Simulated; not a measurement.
# Two states of Ti2CuBr2N2

```xyz
7
Lattice="4.1278 -0.0994 0.0004 -0.0848 3.6144 0.0239 0.0009 0.0595 9.0415" Properties=species:S:1:pos:R:3 pbc="T T T"
Ti   -0.0259    1.8618    0.7676
Ti    2.0262    0.0363    8.3263
N     0.0732    0.1419    8.5554
N     2.0709    1.7834    0.4277
Br    3.9508   -0.0150    2.9876
Br    2.1319    1.7195    6.2375
Cu    3.8267    1.4965    4.7569
```

Method: PBE, with U_eff = 4.77 eV on Cu d, U_eff = 6.15 eV on Ti d (all-electron-ortho-atomic projectors); PAW, plane waves to 420 eV, 5×5×2 (shifted by 0.5, 0, 0.5 steps) mesh, fermi-dirac occupations (width 0.1 eV), atoms fixed.

State A: no moments (no spin polarisation). State B: Ti1 up (collinear spin).

Problem. Which state is lower, and how do they differ?

Solution. State B is lower by 206.2 meV an atom at zero smearing; in free energy at this smearing B lies -198.1 meV an atom from A.

| state | free energy (meV/atom) | largest moment in a small sphere (μB) | net moment (μB/cell) | gap on mesh (eV) | pressure (GPa) | largest force (eV/Å) |
| --- | --- | --- | --- | --- | --- | --- |
| A | 198.1 | 0.00 | 0.00 | metal | -3.2 | 1.81 |
| B | 0.0 | 0.74 | 1.00 | 1.62 | -2.4 | 1.78 |

Origin: a cell with a point defect, so it need not be a known compound. Caveats: an odd or shifted mesh can miss the band edges, so this level's true gap may be smaller; atoms or cell far from equilibrium; odd electron count without spin polarisation, so a magnetic state may lie lower; the k mesh is coarse if the cell is a metal.

Of two timed runs behind this (inputs of 7 atoms), the shorter took 2.4 min of wall time and the longer 3.1 min, on one thread (processor not recorded). The program was a development build.
